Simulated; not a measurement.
```yaml
crystal:
  lattice:
    - [0.0, 2.8950873739, 2.8950873739]
    - [2.8950873739, 0.0, 2.8950873739]
    - [2.8950873739, 2.8950873739, 0.0]
  atoms:
    - { symbol: Gd, position: [0.5, 0.5, 0.5], spin: 7.0 }
    - { symbol: Se, position: [0.0, 0.0, 0.0] }
basis:
  ecutwfc: 420
  ecutrho_ratio: 4
kpoints:
  mp_grid: { grid: [4, 4, 4] }
hamiltonian:
  xc: pbe
  hubbard: { sites: [{ species: Gd, l: f, u_eff: 6.0 }] }
scf:
  occupations: { method: gaussian, width: 0.05 }
output:
  forces: true
  stress: true
  eigenvalues: true
  populations: true
  hubbard: { sites: [{ species: Gd, l: f }] }
magnetization:
  spin_polarized: true
```

What does this input ask for?

It asks for a single-point calculation of GdSe with PBE+U (U_eff = 6 eV on Gd 4f) (scalar-relativistic), a cutoff of 420 eV (density cutoff 4 times that), a Γ-centred 4×4×4 mesh and Gaussian smearing of 0.05 eV, with collinear spin, starting moments 7.00, 0.00 μB on the atoms in order. Forces, stress and eigenvalues are wanted, and also Löwdin populations, the open shells' occupation matrices.

How large is the problem?

34 valence electrons, 941 plane waves at Γ, 48 symmetry operations and 8 irreducible k-points; it took 10 SCF iterations in all.

Launched as:
```sh
dft run input.yaml --threads 2 --pin off --max-ram 3072MiB --backend cpu --events-out ev --progress --plain --runs-dir out
```

About how long does the run take on 2 threads of Arm Neoverse N1 (shared host), and how much memory does it need?

About 4.2 s, with a peak of 0.38 GiB.

The start was a prototype's sites filled with these elements; the Crystallography Open Database holds the compound in this structure.
